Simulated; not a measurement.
# CaCuSb: reading a single point

```xyz
6
Lattice="2.2381 3.8764 0.0000 -2.2381 3.8764 0.0000 0.0000 0.0000 7.5694" Properties=species:S:1:pos:R:3 pbc="T T T"
Cu   -0.0002    2.5844    1.8923
Cu   -0.0002    5.1684    5.6770
Ca    0.0000    0.0000    0.0000
Ca    0.0000    0.0000    3.7847
Sb   -0.0002    2.5844    5.6770
Sb   -0.0002    5.1684    1.8923
```

The numbers come from plane-wave PAW DFT: r2SCAN, no spin polarisation, 500 eV, 9×9×5 Γ-centred k points, fermi-dirac occupations (width 0.1 eV). Nothing was relaxed.

**Formation energy.** -0.76 eV an atom against the elements' usual phases (free molecules for gases, crystals otherwise, with no correction for O₂ or N₂), so it is bound against them; other compounds may still compete. Relaxing would lower it.
**Contacts.** Cu–Sb at 2.58 Å: least valence density 0.38 e/Å³ and ELF 0.34 there. Ca–Cu at 3.20 Å: least valence density 0.09 e/Å³ and ELF 0.06 there. Ca–Sb at 3.20 Å: least valence density 0.12 e/Å³ and ELF 0.09 there. These are pseudo-fields; inside the PAW spheres they differ from the all-electron ones.
**At the Fermi level.** It is a semimetal on this mesh, with about 0.078 states/eV a cell as the mean within 0.25 eV of the Fermi level.
**Charges.** Bader charges in e: Ca +1.39, Cu -0.24, Sb -1.16. In the mean Ca gives up most and Sb takes most.

Origin: a known structure type with other elements, at an estimated volume, so it need not be a known compound.

Run time: the run behind this (6 atoms in its input) took 63 s on one thread (processor not recorded). The program was a development build.
